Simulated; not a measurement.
Level of theory: DFT PBE, scalar-relativistic, plane waves, PAW. Settings: cutoff 420 eV, Γ-centred meshes spaced at most about 0.3 Å⁻¹, and about 0.25 Å⁻¹ or finer for metals (2π included), Gaussian smearing. Collinear spin in cells that started with moments and kept them past the coarse steps, no spin elsewhere.

Temperature and zero-point effects are left out.

Compare these two cells of Al3FeSi2, each relaxed at this level.

A. (site moments Fe 1.6 μB)

```
CELL_PARAMETERS angstrom
2.38804 -3.86678 0.00000
2.38804 3.86678 0.00000
0.00000 0.00000 4.65176
ATOMIC_POSITIONS crystal
Al 0.33029 0.66971 0.50000
Al 0.66971 0.33029 0.50000
Al 0.50000 0.50000 0.00000
Fe 0.00000 0.00000 0.50000
Si 0.16143 0.83857 0.00000
Si 0.83857 0.16143 0.00000
```

B. (site moments Fe 3.3 μB)

```
CELL_PARAMETERS angstrom
8.44129 0.00000 0.00000
-4.22064 7.31037 0.00000
0.00000 0.00000 2.63907
ATOMIC_POSITIONS crystal
Al 0.50000 0.00000 0.50000
Al 0.00000 0.50000 0.50000
Al 0.50000 0.50000 0.50000
Fe 0.00000 0.00000 0.50000
Si 0.33333 0.66667 0.50000
Si 0.66667 0.33333 0.50000
```

Problem. Which would you expect to be lower, and how large is the difference?

Solution. A is lower, by 1.04 eV/atom. A has space group Cmmm (No. 65), 14.3 Å³/atom and no gap on its mesh; B has space group P6/mmm (No. 191), 27.1 Å³/atom and no gap. Counting Si atoms around Al and Fe (those within 1.25 times the shortest such distance or 1.15 times the sum of covalent radii, 1.27 where that leaves under three; a plus sign parts nearer from farther groups; the shortest distance is added where it exceeds 1.18 times the sum of covalent radii; a slash parts the counts of unlike sites), A has Al 2+4/6, Fe 4 and B has Al 2, Fe 6+12 from 4.9 Å. A holds Si–Si pairs (shortest 2.50 Å); in B the shortest Si–Si distance is 2.64 Å, near bonding range too. The denser one is the lower, and pressure would at first widen the difference. Even the lower one lies +0.09 eV/atom against the reference forms of the elements (uncorrected), so neither is stable at this level. In A, Al on a site of symmetry m2m has 1 Fe at 2.55 Å, 5 Al at 2.62–2.69 Å, 2 Si at 2.67 Å, 2 Fe at 2.72 Å and 4 Si at 3.33 Å; Fe is surrounded by 2 Al at 2.55 Å, 4 Si at 2.64 Å, 4 Al at 2.72 Å and 4 Al at 3.33 Å; around Si lie 1 Si at 2.50 Å, 5 Al at 2.62–2.69 Å, 2 Fe at 2.64 Å, 2 Si at 2.75 Å and 4 Al at 3.33 Å; 1 more site not described. In B, Al is surrounded by 2 Si at 2.44 Å and 2 Al at 2.64 Å; Fe has 2 Fe at 2.64 Å; Si is surrounded by 3 Al at 2.44 Å and 2 Si at 2.64 Å. Both come from invented guesses.

Another magnetic order may lie lower. Cells relaxed within their symmetry can be saddle points.

Run times: of two of the runs behind this (PBE cell relaxation; inputs of 6 atoms), the shorter needed 3.6 min of wall time and the longer 4 min, on one thread of Arm Neoverse V2. Launch command: `dft run input.yaml --threads 1 --pin off --max-ram 2560MiB --backend cpu --events-out ev --progress --plain --runs-dir out`. The hosts were shared, so the times are rough. The program was a development build.
